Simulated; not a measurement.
**Two states of SrIrO3**

```xyz
10
Lattice="4.0222 0.0000 0.0000 0.0000 4.0222 0.0000 0.0000 0.0000 8.0444" Properties=species:S:1:pos:R:3 pbc="T T T"
Ir    0.0000    0.0000    0.0000
Ir    0.0000    0.0000    4.0222
O     2.0111    0.0000    0.0000
O     2.0111    0.0000    4.0222
O     0.0000    2.0111    0.0000
O     0.0000    2.0111    4.0222
O     0.0000    0.0000    2.0111
O     0.0000    0.0000    6.0333
Sr    2.0111    2.0111    2.0111
Sr    2.0111    2.0111    6.0333
```

Single point with PBE, with U_eff = 2.11 eV on Ir d (all-electron-ortho-atomic projectors). Cutoff 420 eV, PAW datasets, 6×6×3 Γ-centred k mesh, fermi-dirac filling (width 0.0417 eV).

State A: Ir1 up, Ir2 up (collinear spin). State B: Ir1 up, Ir2 down (collinear spin).

Problem. Compare the two self-consistent states.

Solution. State A is lower by 3.8 meV an atom at zero smearing; in free energy at this smearing B lies +3.3 meV an atom from A. So small a gap isn't resolved on this mesh where a state is a metal.

| state | free energy (meV/atom) | largest moment in a small sphere (μB) | net moment (μB/cell) | gap on mesh (eV) | pressure (GPa) | largest force (eV/Å) |
| --- | --- | --- | --- | --- | --- | --- |
| A | 0.0 | 0.50 | 2.18 | metal | -3.1 | 0.00 |
| B | 3.3 | 0.32 | 0.00 | metal | -3.7 | 0.00 |

Origin: a known structure type with other elements, at an estimated volume, so it need not be a known compound.

Of two timed runs behind this (inputs of 10 atoms), the shorter took 37 s of wall time and the longer 42 s, on 2 threads (processor not recorded). The program was a development build.
